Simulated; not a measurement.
Input

```yaml
crystal:
  lattice:
    - [0.0, 1.9688422975, 1.9688422975]
    - [1.9688422975, 0.0, 1.9688422975]
    - [1.9688422975, 1.9688422975, 0.0]
  atoms:
    - { symbol: Ir, position: [0.0, 0.0, 0.0] }
hamiltonian:
  xc: blyp
  pseudopotentials:
    kind: paw
    paw:
      Ir: "pseudopotentials/Ir.paw"
basis:
  ecutwfc: 420
  fft_grid_basis: typed
kpoints:
  mp_grid: { grid: [22, 22, 22], shift: [0, 0, 0] }
magnetization:
  spin_polarized: false
scf:
  occupations: { method: fermi_dirac, width: 0.1 }
```

Output

```
Engine: dft, x86_64-unknown-linux-gnu
Pseudopotentials: kind: paw
Pseudopotential: Ir, paw, valence charge 17, recommended cutoff 420 eV (normal) 
Functional definition: BLYP
  parameter beta = 0.0042
  parameter a = 0.04918
  parameter b = 0.132
  parameter c = 0.2533
  parameter d = 0.349
  exchange = b88_x(beta = beta)
  correlation = lyp_c(a = a, b = b, c = c, d = d)
Crystal: 1 atoms, lattice volume = 15.264 Å³
Basis set: ecut = 420 eV, 307 PW (Γ), exchange–correlation on 40×40×40 points (8 copies of the dense FFT grid, shifted against one another)
Bands: 13, of which v1, the nominal top of the filled ones, is band 9 counted from 1 (8 counted from 0)
Symmetry: 48 space group operations
Space group: Fm-3m (ITA 225), of the structure as read, at distance tolerance 2.5e-5 Å
k-points: 328 of 10648
Non-local potential: Ir, projectors of the file, l = 0: 3, l = 1: 2, l = 2: 2, l = 3: 1
PAW form: soft (Blöchl's): semilocal exchange-correlation on the pseudo side does not see the compensation charge
PAW frozen core: Ir, regenerated for the run's functional, and the local potential with it (the file was generated under x = pbe(κ = 0.804, μ = 0.2195149727645171), c = pbe(β = 0.06672455060314922))
PAW one-centre angular grid: Ir, 590 points (default); XC on 64 Gauss nodes
Initial density: superposition of atomic densities (neutral atoms: chi_scale 0, normalization atom), corrected by the library's trained network
Initial wavefunctions: pseudopotential atomic-orbital guess
Functional: x = b88, c = lyp
SCF iter   1: F=—  HF=-11960.742975 eV  |F-HF|=—  |Δ(HF+E_count)|=         —  Δρ=1.23e-2  dr2=2.27e-2  ethr=1.77e-3  ⟨swp⟩=5.0  Hψ=22194  notcnv=0
SCF iter   2: F=—  HF=-11960.738660 eV  |F-HF|=—  |Δ(HF+E_count)|=   4.32e-3  Δρ=6.24e-3  dr2=5.26e-3  ethr=1.34e-4  ⟨swp⟩=1.0  Hψ=6890  notcnv=0
SCF iter   3: F=—  HF=-11960.737915 eV  |F-HF|=—  |Δ(HF+E_count)|=   7.44e-4  Δρ=8.23e-4  dr2=5.59e-5  ethr=3.10e-5  ⟨swp⟩=2.2  Hψ=5495  notcnv=0
SCF iter   4: F=—  HF=-11960.737942 eV  |F-HF|=—  |Δ(HF+E_count)|=   2.63e-5  Δρ=7.26e-5  dr2=5.79e-7  ethr=3.29e-7  ⟨swp⟩=2.1  Hψ=5755  notcnv=0
iter 5 did not close the SCF: its close was put off for the readings that it lacked (scf_convergence_deferred on its scf_iter line)
SCF iter   5: F=-11960.737942 eV  HF=-11960.737942 eV  |F-HF|=8.53e-10  |Δ(HF+E_count)|=   8.64e-9  Δρ=3.98e-6  dr2=8.43e-10  ethr=3.40e-9  ⟨swp⟩=2.1  Hψ=5806  notcnv=0
SCF iter   6: F=-11960.737942 eV  HF=-11960.737942 eV  |F-HF|=8.00e-11  |Δ(HF+E_count)|=   1.98e-9  Δρ=9.39e-7  dr2=1.06e-10  ethr=4.96e-12  ⟨swp⟩=1.0  Hψ=12682  notcnv=0
SCF 1 converged in 6 iterations: F = -11960.737942 eV  dr2 = 1.06e-10
SCF converged after 6 iterations
Free energy (F): -11960.737942 eV
Harris-Foulkes:  -11960.737942 eV  (|F-HF|=8.00e-11)
Internal energy: -11960.700774 eV  (E = F + TS)
E sigma→0 (E₀):  -11960.719358 eV
Entropy (-TS):   -0.037167 eV (-37.167 meV/atom)
Fermi energy:    23.922961 eV
--- Per-component energies (eV) ---
  E_band       = -107.689673
  E_kinetic    = 621.945006
  E_local      = -1154.182622  (includes V_loc(G=0)·N_el)
  E_nonlocal   = 71.791459
  E_hartree    = 438.537314
  E_xc         = -263.326110
  E_vxc        = -293.708764  (∫ρ·V_xc dr)
  E_paw        = -9252.886131  (= ΣΔE_a)
  E_vpaw       = -230.608994  (= ΣTr[D̂ρ^β])
  E_aug_tail   = 0.000040  (compensation charges beyond the density's cutoff)
  E_ewald      = -2422.729881
  E_core_change = 0.150151  (= ΣΔE_core)
  E_smearing   = -0.037167  (= −TS)
  E_closure    = -0.000000  (closes the sum)
  Σ components = -11960.737942   (vs F -11960.737942, Δ=0.00e0)
```

The run behind this needed 4.8 s of wall time on one thread (processor not recorded). The program was a development build.
